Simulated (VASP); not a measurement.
# PF₃: screened Coulomb integrals of an active space by constrained RPA, by functional

PF₃, molecule in box, 4 atoms in the cell.

| Functional | Screened Coulomb integral, mean over all pairs of target states (eV) | Bare Coulomb integral, mean over all pairs (eV) | Time (s) |
|---|---|---|---|
| PBE | 7.91 | 9.38 | 106 |
| LDA | 8.06 | 9.59 | 108 |
| r2SCAN | 8.27 | 9.72 | 434 |
| PBE0 | 7.69 | 8.81 | 365 |

Limits: rows 1, 2, 3: bands 14 and 15 have equal energies, and equal levels are mixed arbitrarily, so single integrals with them aren't fixed.

## Input of the first row

INCAR.step1:
```
ENCUT = 490
PREC = Accurate
ISMEAR = -1
SIGMA = 0.02
LASPH = True
EDIFF = 1E-7
GGA = PE
ALGO = Normal
NELM = 150
LWAVE = True
LCHARG = False
```

INCAR.step2, as INCAR.step1 but for:
```
- NELM = 150
+ NELM = 40
+ NELMIN = 12
+ NBANDS = 386
+ LOPTICS = True
```

INCAR.step3:
```
ENCUT = 490
PREC = Accurate
ISMEAR = -1
SIGMA = 0.02
LASPH = True
GGA = PE
ALGO = CRPA
NBANDS = 392
ENCUTGW = 80
PRECFOCK = Fast
LOCALIZED_BASIS = BLOCH
LWAVE = False
LCHARG = False
NCRPA_BANDS = 13 14 15
NTARGET_STATES = 13 14 15
```

KPOINTS:
```
k-points
0
Gamma
  1 1 1
```

POSCAR:
```
PF3
1.0
   10.9000000000      0.0000000000      0.0000000000
    0.0000000000     10.7400000000      0.0000000000
    0.0000000000      0.0000000000     10.6000000000
F P
3 1
Direct
    0.5869862400      0.4220158300      0.5756839600
    0.4130137600      0.4189152700      0.4425330200
    0.5586009200      0.5810847300      0.4243160400
    0.4831422000      0.5130586600      0.5301933900
```

Commands (each step's output is kept before the next begins):
```
cat potpaw_PBE.64/F_GW/POTCAR potpaw_PBE.64/P_GW/POTCAR > POTCAR
cp INCAR.step1 INCAR
mpirun -np 8 vasp_std > vasp.out
cp INCAR.step2 INCAR
mpirun -np 8 vasp_std > vasp.out
cp INCAR.step3 INCAR
mpirun -np 8 vasp_std > vasp.out
```

Changes of the last row against the first:
```
(all steps)
+ LHFCALC = True
+ AEXX = 0.25
```

VASP 6.6.1 took 106 s on 8 cores (Intel Xeon Platinum 8488C (Sapphire Rapids)), a shared host.
